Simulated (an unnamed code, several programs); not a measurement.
TlI built on the CsCl prototype, relaxed with PBE in the unnamed code (plane waves, PAW): the symmetry is Pm-3m (No. 221, cubic); a = 4.288 Å in the conventional setting, 39.41 Å³ an atom. Tl has 8 I at 3.71 Å; I has 8 Tl at 3.71 Å. The cell was then scaled with its shape and fractional coordinates held. The values are computed, spin-unpolarised, and not measurements.

```tsv
V (Å³/atom)	E (meV/atom)
37.047	8.00
38.229	1.80
39.411	0.00
41.776	6.73
```

Question: Pass a cubic E = c₀ + c₁u + c₂u² + c₃u³, with u = V − 39.116 Å³, through these points.

Answer: c₀ = 0.08, c₁ = -0.661, c₂ = 1.382, c₃ = -0.0725 (meV and Å³).

Question: Where is the minimum, and what bulk modulus follows?

Answer: dE/du = 0 at u = +0.244, so V₀ = 39.36 Å³. B = V₀ d²E/dV² = 39.36 × (2c₂ + 6c₃u) = 39.36 × 2.657 = 105 meV/Å³, and 1 meV/Å³ is 0.16022 GPa: 17 GPa. A third-order Birch-Murnaghan fit to all five points gives 39.37 Å³ and 17 GPa.

Question: Predict the energy and the pressure at the withheld volume, 40.594 Å³.

Answer: With u = +1.478: E ≈ 1.89 meV and P = −dE/dV ≈ -0.47 GPa. The run gives 1.85 meV and, from its stress, -0.47 GPa.

Cost: 5 of the runs behind this (PBE single point; inputs of 2 atoms) took 0.86 to 0.9 s of wall time each (median 0.88 s), on 2 threads of Arm Neoverse V2. Launch command: `dft run input.yaml --threads 2 --pin off --max-ram 2764MiB --backend cpu --events-out ev --progress --plain --runs-dir out`. The hosts were shared, and the unnamed code was a development build.
